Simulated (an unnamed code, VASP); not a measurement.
## MgH in VASP and in the unnamed code

```xyz
2
Lattice="2.6885 0.0000 0.0000 0.0000 2.6885 0.0000 0.0000 0.0000 3.1508" Properties=species:S:1:pos:R:3 pbc="T T T"
Mg    1.3443    1.3443    0.0000
H     0.0000    0.0000    0.0000
```

Alike in both runs: task relaxation of cell and atoms; functional PBE; k mesh 6 × 6 × 6; occupations gaussian, width 0.1 eV; no spin polarisation.

|  | VASP | unnamed code |
| --- | --- | --- |
| version | VASP 6.6.1 | unnamed code |
| potentials or method | VASP PAW PBE potentials, release 64 (Mg, H) | scalar-relativistic, plane waves, PAW |
| plane-wave cutoff (eV) | 600 | 420 |
| valence electrons in the cell | 3 | 11 |

The unnamed code gave:

- gap on the k mesh at the Fermi level, each at its own relaxed structure (eV): none
- relaxed volume (Å³/atom): 14.10
- relaxed cell length with the largest relative difference (Å): 3.186
- energy change over the relaxation (meV/atom): -154

Task: Which values does VASP return?

Result: gap on the k mesh at the Fermi level, each at its own relaxed structure (eV): none; relaxed volume (Å³/atom): 13.92; relaxed cell length with the largest relative difference (Å): 3.163; energy change over the relaxation (meV/atom): -151.

A gap of «none» marks a metal or a gap that the smearing closes. The two sets of potentials don't hold the same shells in valence.

Caveats: the k mesh is coarse (spacing up to 0.39 Å⁻¹), so the values aren't converged; the volume moved by over 15 %.

Cost of the runs:

- unnamed code: 4.6 s of wall time on 1 thread of an Intel Xeon Platinum 8375C (Ice Lake), started by `dft run input.yaml --threads 1 --pin off --max-ram 2048MiB --backend cpu --events-out ev --progress --plain --runs-dir out`.

Each time is that of a single run on a host shared with other jobs, which can slow it. The unnamed code's time covers its whole relaxation, of 7 steps. The unnamed code was a development build. These times show the scale of the cost.
